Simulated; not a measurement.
TiP: relaxed-ion elastic tensor

The calculation used an electronic-structure code, DFT PBE, scalar-relativistic, plane waves, PAW. Cutoff 420 eV, 12×12×4 k-points (Γ-centred), Gaussian smearing of 0.10 eV. No spin polarisation.

The cell, relaxed at this level:
```yaml
crystal:
  lattice:
    - [3.49670, 0.00000, 0.00000]
    - [-1.74835, 3.02823, 0.00000]
    - [0.00000, 0.00000, 11.71692]
  atoms:
    - { symbol: Ti, position: [0.66667, 0.33333, 0.61637] }
    - { symbol: Ti, position: [0.33333, 0.66667, 0.38363] }
    - { symbol: Ti, position: [0.33333, 0.66667, 0.11637] }
    - { symbol: Ti, position: [0.66667, 0.33333, 0.88363] }
    - { symbol: P, position: [0.33333, 0.66667, 0.75000] }
    - { symbol: P, position: [0.66667, 0.33333, 0.25000] }
    - { symbol: P, position: [0.00000, 0.00000, 0.00000] }
    - { symbol: P, position: [0.00000, 0.00000, 0.50000] }
```

The structure comes from a proposed guess, relaxed at this level; another structure or a mixture of phases may lie lower. In a metal, frequencies and elastic constants depend on the k mesh and the smearing, soft modes and shear constants most.

Question: Give the relaxed-ion elastic constants (GPa, Voigt order xx yy zz yz xz xy, on the Cartesian axes of the cell above).

Answer:
```
224.6  81.9  97.1   0.0   0.0   0.0
 81.9 224.6  97.1   0.0   0.0   0.0
 97.2  97.2 252.2   0.0   0.0   0.0
  0.0   0.0   0.0 135.8   0.0   0.0
  0.0   0.0   0.0   0.0 135.8   0.0
  0.0   0.0   0.0   0.0   0.0  71.4
```

Question: Is the crystal stable against homogeneous strain?

Answer: Yes: the least eigenvalue of the tensor is 71.4 GPa.

Question: And the moduli of a polycrystal (Hill averages)?

Answer: B = 139 GPa, G = 92 GPa, E = 227 GPa, ν = 0.23.

Time and hardware: the PBE elastic-constant run behind this (8 atoms in its input) took 9.7 min of wall time on one thread of Intel Xeon 6975P-C (Granite Rapids), with a peak memory of 0.95 GiB. Launch command: `dft run input.yaml --threads 1 --pin off --max-ram 2560MiB --backend cpu --events-out ev --progress --plain --runs-dir out`. The host was shared, and the program was a development build.
